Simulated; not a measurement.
**rocksalt-structured ZrS**

Level of theory: DFT, PBE with spin–orbit coupling, two-component spinors; plane waves to 420 eV with PAW datasets, Γ-centred 12×12×12 mesh, 0.05 eV Gaussian smearing; PAW files: the program's generated set soft_2.

```
CELL_PARAMETERS angstrom
0.00000 2.61407 2.61407
2.61407 0.00000 2.61407
2.61407 2.61407 0.00000
ATOMIC_POSITIONS crystal
Zr 0.50000 0.50000 0.50000
S 0.00000 0.00000 0.00000
```

The compound is reported in the structure type of the start.

The run above is the reference. The same cell was run again with other input settings; several of them aren't fit for production, so the rows show the settings' effect and aren't properties of the material.

```tsv
keys changed	outcome	ΔE (meV/atom)	P (GPa)	gap on the mesh (eV)	cell moment (μB)	largest force component (eV/Å)	SCF iterations	rough core-seconds	new warnings
none (reference)	converged	0.0	-0.1	metal	0.00 (no moment typed)	0.000	–	–	–
hamiltonian.dispersion: "d3bj"; scf.n_extra_bands: 16	converged	–	-4.8	metal	0.00 (no moment typed)	0.000	7	10	–
basis.ecutwfc: 420 → "800 eV"; scf.initial_density.chi_scale: 0.1; hamiltonian.hubbard: {"sites": [{"species": "Zr", "l": "d", "u_eff": 8.0}], "double_counting": "amf"}	converged	–	2.3	metal	0.00 (no moment typed)	0.000	13	100	filled band counts differ across k points; negative dielectric reading
scf.occupations.width: 0.05 → null; scf.occupations.method: "gaussian" → "tetrahedron_uncorrected"	converged	29.5	0.4	metal	0.00 (no moment typed)	0.000	7	13	band table not solved further
scf.occupations.method: "gaussian" → "cold"; scf.occupations.width: 0.05 → 0.025; basis.xc_grid: 4; scf.convergence.dr2_threshold: 1e-05	converged	0.1	-0.1	metal	0.00 (no moment typed)	0.000	5	11	force scf threshold loose; stress scf threshold loose
scf.initial_density.chi_scale: 0.0	converged	0.0	-0.1	metal	0.00 (no moment typed)	0.000	7	12	–
```

These changes also left energy (to 0.1 meV/atom), pressure, gap, moment and forces as in the reference: scf.mixing.preconditioner: "resta"; scf.initial_density.chi_scale: 0.0 | scf.mixing.preconditioner: "local_kerker"; basis.xc_grid: 2.

ΔE is the energy with the smearing extrapolated to zero. It is left out where the change alters the Hamiltonian or the spin treatment. The varied runs start from atomic densities (corrected by the program's trained start where that serves), with the default search for lower states unless a row changes it.

(1) What happens with these changes: scf.occupations.method: "gaussian" → "fermi_dirac"; scf.occupations.width: 0.05 → 0.15?

Answer:

(1) outcome converged, ΔE (meV/atom) -1.3, P (GPa) 0.3, gap on the mesh (eV) metal, cell moment (μB) 0.00 (no moment typed), largest force component (eV/Å) 0.000, SCF iterations 7, rough core-seconds 17.

Changing scf.initial_density.chi_scale only steers the path to self-consistency, so the energy stays within 0.5 meV/atom.

The pair part of a dispersion correction pulls inward (a three-body part mostly pushes out), and in metals and ionic crystals with large ions it often overbinds.

1 further run (cut off, refused for memory, with changed atoms or starts, or in doubt) is left out.

Hardware for the timed runs behind this: 4 threads of Arm Neoverse V2. The hosts were shared with other jobs. The program was a development build.
